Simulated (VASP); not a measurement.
Wanted: the native input for a VASP 6.6.1 run.

| Quantity | Value |
| --- | --- |
| Task | single point |
| Functional | PBE |
| Potentials or basis | VASP PAW PBE potentials, release 64 (Au) |
| Cutoff | 520 eV |
| k mesh | 12 × 16 × 1 |
| Occupations | gaussian, width 0.05 eV |
| Spin | no spin polarisation |
| Dipole correction | yes |
| Further INCAR settings | ALGO = Fast; EDIFF = 1e-07; NBANDS = 60 |

The structure of Au lies in POSCAR:

```
Au
1.0
    4.0800000000      0.0000000000      0.0000000000
    0.0000000000      2.8849956672      0.0000000000
    0.0000000000      0.0000000000     27.5399826690
Au
9
Direct
    0.0000000000      0.0000000000      0.2827879868
    0.5000000000      0.5000000000      0.3321228638
    0.0000000000      0.0000000000      0.3902792526
    0.5000000000      0.5000000000      0.4445367853
    0.0000000000      0.0000000000      0.5000000008
    0.5000000000      0.5000000000      0.5554632148
    0.0000000000      0.0000000000      0.6097207469
    0.5000000000      0.5000000000      0.6678771352
    0.0000000000      0.0000000000      0.7172120137
```

The cell was built by a generator and needn't be a form met in nature.

The input as run:

INCAR

```
SYSTEM = Au
  PREC = Accurate
  ENCUT = 520
  EDIFF = 1E-7
  ISMEAR = 0
  SIGMA = 0.05
  LREAL = .False.
  LASPH = .True.
  NELM = 100
  ALGO = Fast
  ISIF = 2
  LWAVE = .False.
  LCHARG = .True.
  LDIPOL = .True.
  IDIPOL = 3
  DIPOL = 0.5 0.5 0.500
  GGA = PE
  LELF = .True.
  LVHAR = .True.
  LVACPOTAV = .True.
  NBANDS = 60
```

KPOINTS

```
Automatic mesh
0
Gamma
  12 16 1
  0 0 0
```

Potentials or basis: VASP PAW PBE potentials, release 64 (Au).

Run with:

```sh
$ cat potpaw_PBE.64/Au/POTCAR > POTCAR
$ mpirun -np 1 vasp_std > vasp.out
```

Results of the run:

```yaml
Largest_force: 0.004 eV/Å
Band_gap_on_the_k_mesh: none (metal or under the smearing width)
Work_function_of_the_upper_face: 4.97 eV
Work_function_of_the_lower_face: 4.97 eV
```

It took 19 min on 1 thread of Intel(R) Xeon(R) 6975P-C (Granite Rapids) (shared host), peak memory 0.92 GiB.
